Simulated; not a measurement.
# Phonon dispersion of As$_{2}$O$_{5}$

These are results of DFT PBE, scalar-relativistic, plane waves, PAW, not measurements. Settings: 420 eV plane-wave cutoff, Γ-centred 6×6×10 mesh, Fermi-Dirac smearing of 0.15 eV. No spin polarisation. Phonons by linear response, acoustic sum rule imposed.

The cell, relaxed at this level:
```yaml
crystal:
  lattice:
    - [6.13596, 0.00000, 0.00000]
    - [-3.06798, 5.31390, 0.00000]
    - [0.00000, 0.00000, 3.58784]
  atoms:
    - { symbol: As, position: [0.33333, 0.66667, 0.50000] }
    - { symbol: As, position: [0.66667, 0.33333, 0.50000] }
    - { symbol: O, position: [0.33333, 0.66667, 0.00000] }
    - { symbol: O, position: [0.00000, 0.50000, 0.50000] }
    - { symbol: O, position: [0.50000, 0.50000, 0.50000] }
    - { symbol: O, position: [0.50000, 0.00000, 0.50000] }
    - { symbol: O, position: [0.66667, 0.33333, 0.00000] }
```

The cell was found from a structure generator's guess, not taken from experiment. In a metal, frequencies and elastic constants depend on the k mesh and the smearing, soft modes and shear constants most. Some empty bands missed the eigensolver's threshold. The q mesh is coarse, so values between its points are rough. A semilocal functional can close a gap that the real compound has.

Force constants from linear response on a 1×1×2 q mesh.

Path: Γ–M–K–Γ–A–L–H–A | L–M | H–K. Only the points of the 1×1×2 mesh were computed; the rest is interpolation, which is rough on so few points. At q = (0.000, 0.000, -0.500) a computed mode is imaginary, 276i cm⁻¹, so the cell is unstable at this level. Distance along the path (Å⁻¹), then the branches (cm⁻¹, negative for imaginary):
```
0.000  -150 -146 -146 -12 0 0 0 54 54 131 162 162 176 176 359 359 672 688 688 730 760
0.148  -150 -147 -146 -32 -19 19 35 83 86 128 161 162 177 178 352 354 674 688 690 727 757
0.296  -151 -148 -146 -28 -22 42 68 118 120 133 156 162 179 188 334 342 679 689 697 722 750
0.443  -151 -149 -147 -22 15 60 94 109 137 148 158 162 189 218 304 328 686 689 707 714 741
0.591  -151 -150 -147 -22 28 70 102 106 142 142 162 163 197 253 273 320 689 690 710 713 735
0.676  -151 -150 -147 -52 61 71 101 108 140 141 162 164 200 254 272 318 690 691 709 713 734
0.762  -151 -150 -147 -68 74 86 98 113 134 138 162 165 206 259 268 312 690 693 707 716 732
0.847  -150 -150 -147 -76 80 93 104 119 127 134 162 167 215 263 264 304 690 696 704 719 729
0.932  -150 -150 -148 -78 87 87 117 117 127 127 162 167 221 264 264 299 690 700 700 724 724
1.103  -151 -149 -147 -72 70 93 102 106 129 142 162 164 204 232 292 314 690 690 710 712 736
1.274  -151 -148 -147 -60 48 62 77 116 119 146 154 162 183 193 326 337 681 689 700 719 748
1.444  -150 -147 -146 -42 21 23 40 85 96 127 160 162 177 179 350 353 674 688 691 727 756
1.615  -150 -146 -146 -12 0 0 0 54 54 131 162 162 176 176 359 359 672 688 688 730 760
1.834  -150 -149 -149 -138 -138 47 47 60 130 162 174 174 228 228 360 360 640 676 692 692 817
2.053  -224 -224 -150 -118 -118 87 87 108 167 167 221 240 287 287 363 363 513 686 703 703 857
2.272  -264 -264 -150 -93 -93 112 112 138 158 158 270 314 321 321 366 366 387 696 714 714 875
2.491  -276 -276 -151 -80 -80 120 120 148 155 155 304 314 333 333 340 367 367 700 719 719 880
2.639  -276 -273 -148 -80 -76 26 121 163 164 189 308 315 331 333 340 363 370 663 719 751 878
2.786  -277 -265 -142 -123 -83 -68 123 183 189 227 307 316 325 332 337 350 385 615 720 784 872
2.934  -277 -252 -170 -134 -91 -62 125 206 220 255 292 311 323 332 334 335 417 568 720 810 863
3.082  -277 -244 -188 -129 -96 -60 126 218 241 269 277 304 325 327 332 332 438 544 720 821 856
3.167  -278 -242 -191 -128 -98 -58 126 220 243 270 275 303 324 325 332 332 442 540 720 823 855
3.253  -278 -238 -198 -125 -102 -55 127 227 249 270 274 300 317 326 331 332 453 529 720 827 853
3.338  -278 -230 -208 -121 -108 -52 128 237 256 263 281 296 309 327 330 331 470 512 721 834 848
3.423  -278 -220 -220 -115 -115 -51 128 245 258 258 289 289 305 328 328 331 491 491 721 841 841
3.594  -278 -243 -190 -128 -100 -55 127 223 235 268 282 305 320 325 332 332 442 542 720 821 856
3.765  -277 -261 -142 -139 -87 -64 124 191 198 237 304 316 324 332 336 344 396 599 720 793 869
3.935  -276 -272 -148 -80 -75 -43 121 165 167 195 308 315 330 333 339 361 371 656 719 756 877
4.106  -276 -276 -151 -80 -80 120 120 148 155 155 304 314 333 333 340 367 367 700 719 719 880
4.215  -274 -242 -187 -130 -96 -59 124 217 241 266 276 301 317 326 326 330 448 548 719 819 855
4.434  -250 -224 -178 -134 -93 -53 106 211 237 242 262 270 287 290 308 325 512 578 710 802 840
4.653  -202 -189 -151 -142 -76 14 74 181 186 203 206 245 257 265 277 322 598 624 699 770 808
4.872  -156 -152 -150 -84 36 93 94 101 125 136 190 198 198 253 274 320 674 682 690 728 758
4.982  -278 -220 -220 -115 -115 -51 128 245 258 258 289 289 305 328 328 331 491 491 721 841 841
5.200  -266 -214 -214 -113 -113 -48 116 242 256 256 278 278 303 304 304 322 517 517 716 833 833
5.419  -229 -193 -193 -106 -106 -32 76 222 222 233 250 250 271 271 290 304 576 576 705 809 809
5.638  -176 -163 -163 -68 -68 -50 74 144 144 199 199 224 239 265 265 300 644 644 694 768 768
5.857  -150 -150 -148 -78 87 87 117 117 127 127 162 167 221 264 264 299 690 700 700 724 724
```

Time and hardware: the PBE phonon run behind this took 8.8 min of wall time on one thread of Arm Neoverse V1, with a peak memory of 1.4 GiB. The command was `dft run input.yaml --threads 1 --pin off --max-ram 2560MiB --backend cpu --events-out ev --progress --plain --runs-dir out`. The host was shared with other jobs. The program was a development build.
